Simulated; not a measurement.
# Formation energy of Zr2Cu

```
CELL_PARAMETERS angstrom
-1.61537 1.61537 5.60289
1.61537 -1.61537 5.60289
1.61537 1.61537 -5.60289
ATOMIC_POSITIONS crystal
Zr 0.34583 0.34583 0.00000
Zr 0.65417 0.65417 0.00000
Cu 0.00000 0.00000 0.00000
```

The cell comes from a relaxation on PAW files under the same functional, begun from a database entry that needn't be the ground state.

Level of theory: DFT with PBE, scalar-relativistic, in the program; a Γ-centred 16×16×16 k mesh, Fermi–Dirac smearing of 0.05 eV, no spin polarisation. LAPW: all electrons, basis error target 0.5 meV/atom; PAW: frozen-core files, cutoff 420 eV.

The elements are taken as Cu fcc, Zr hcp, each relaxed on PAW files under the same functional and computed by the same method as the compound; zero-point and thermal terms are left out.

(1) What is the formation energy by LAPW, and how far do the other methods lie from it?

(2) Give the LAPW value for one formula unit in kJ/mol.

Results:

(1) -0.146 eV/atom; PAW -0.1 meV/atom. The compound is bound against these elements; other compounds of the system weren't compared.

(2) -0.146 eV/atom × 3 atoms × 96.485 kJ/(mol·eV) = -42.3 kJ/mol, at zero temperature and without zero-point motion.

Cost: of two timed runs behind this (inputs of 3 atoms), the shorter took 25 s of wall time and the longer 4.3 min, on one thread of Arm Neoverse V2. Launch command: `dft run input.yaml --threads 1 --pin off --max-ram 3072MiB --backend cpu --events-out ev --progress --plain --runs-dir out`. The hosts were shared with other jobs. The program was a development build.
